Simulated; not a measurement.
## YPO₄ — ¹⁷O nuclear quadrupole resonance

Cell: an entry of the Crystallography Open Database (COD), ions relaxed with PBE at fixed cell.

Space group I4_1/amd:1 (No. 141); a = 6.8947, c = 6.0276 Å.

```csv
site,Wyckoff,site symmetry,x,y,z
Y,4a,-4m2,0.0000,0.5000,0.2500
P,4b,-4m2,0.0000,0.0000,0.5000
O,16h,.m.,0.5000,0.3242,0.8396
```

One atom of each set is listed; the run and its k-mesh use a cell of 12 atoms with edges of 5.73, 5.73, 5.73 Å.

All values are calculated (DFT, r2SCAN, plane waves and PAW, scalar-relativistic, 500 eV cutoff, Γ-centred 5×5×5 k-points, Fermi–Dirac smearing 0.02 eV), not measured.

¹⁷O: I = 5/2, Q = -25.58 mb (year-2017 value). Static lattice, zero field.

Question: The simulated lines lie at 0.879, 1.72 MHz. What are |C_Q|, η and |V_zz| at O?

Answer: For I = 5/2 and η = 0 the lines are 3|C_Q|/20 and twice that; η pulls their ratio below 2. Here |C_Q| = 5.74 MHz, η = 0.14 and |V_zz| = 9.28 × 10²¹ V/m². The calculation gives V_zz positive; the lines don't show the sign. The site has 1 P at 1.55 Å, 2 Y at 2.30–2.38 Å.

At O V_zz points along its shortest bond, to P (within 4°).

The largest force is 0.6 eV/Å, so the atoms aren't at the calculated equilibrium and relaxing them would move these values. Without spin–orbit coupling (the program notes it for Y) the gradients can shift by some per cent, and by up to a factor of two, as the program warns.

The run took 27 s of wall time (27 s of CPU time) and 0.85 GiB at its peak, on 1 thread of Arm Neoverse V1 (aarch64; 8 cores open to the job, memory cap 2.5 GiB, no GPU), a shared host with a load of 0.4 a core.
